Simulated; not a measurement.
## YbP: levels along high-symmetry lines

```
Yb P
1.0
     0.00000    2.80624    2.80624
     2.80624    0.00000    2.80624
     2.80624    2.80624    0.00000
Yb P
1 1
Direct
  0.00000 0.00000 0.00000
  0.50000 0.50000 0.50000
```

Atoms are numbered in the order listed.

The cell was built from the rocksalt type and relaxed in the same program, and has space group Fm-3m; it needn't be a known or the stable phase.

Where the f shell is localised, expect the real compound to differ from this run without U.

Computed with an electronic-structure code, DFT, PBE, all-electron LAPW, Dirac equation with spin-orbit coupling.

Settings: a Γ-centred 11×11×11 k mesh, Fermi–Dirac smearing of 0.03 eV, basis error target 1 meV/atom, no spin polarisation.

Points in fractions of the reciprocal vectors of this cell: Γ (0, 0, 0), X (0.5, 0, 0.5), U (0.625, 0.25, 0.625), K (0.375, 0.375, 0.75), L (0.5, 0.5, 0.5), W (0.5, 0.25, 0.75). The path joins them by straight lines in the order Γ–X–U–K–Γ–L–W–X; legs that retrace an earlier one aren't tabulated. Energies are in eV from the Fermi level.

(1) List the levels at U between -14 and 8 eV.

(2) List the levels at Γ between -14 and 8 eV.

(3) List the levels at X between -14 and 8 eV.

(4) What is the band gap?

Answers

(1) -8.68 (×2), -2.36 (×2), -2.05 (×2), -1.63 (×2), -1.58 (×2), -1.55 (×2), -0.85 (×2), -0.24 (×2), -0.22 (×2), -0.18 (×2), -0.04 (×2), 2.48 (×2), 5.59 (×2), 6.26 (×2), 6.44 (×2), 6.70 (×2).

(2) -10.22 (×2), -1.71 (×4), -1.55 (×2), -0.67 (×2), -0.33 (×4), -0.20 (×2), 1.31 (×2), 1.35 (×4), 2.70 (×4), 2.85 (×2), 3.66 (×4), 4.78 (×2).

(3) -8.93 (×2), -2.29 (×2), -1.73 (×2), -1.59 (×2), -1.56 (×2), -0.88 (×2), -0.30 (×2), -0.23 (×2), -0.22 (×2), 0.26 (×2), 0.38 (×2), 0.56 (×2), 4.32 (×2), 4.94 (×2), 6.93 (×2), 7.18 (×2).

(4) None at this level of theory (metallic, semimetallic, or a small gap that the functional closes).

Run time: the run behind this (2 atoms in its input) needed 2 min of wall time on one thread (processor not recorded). The command was `dft run input.yaml --threads 1 --pin off --max-ram 2048MiB --backend cpu --events-out ev --progress --plain --runs-dir out`. The program was a development build.
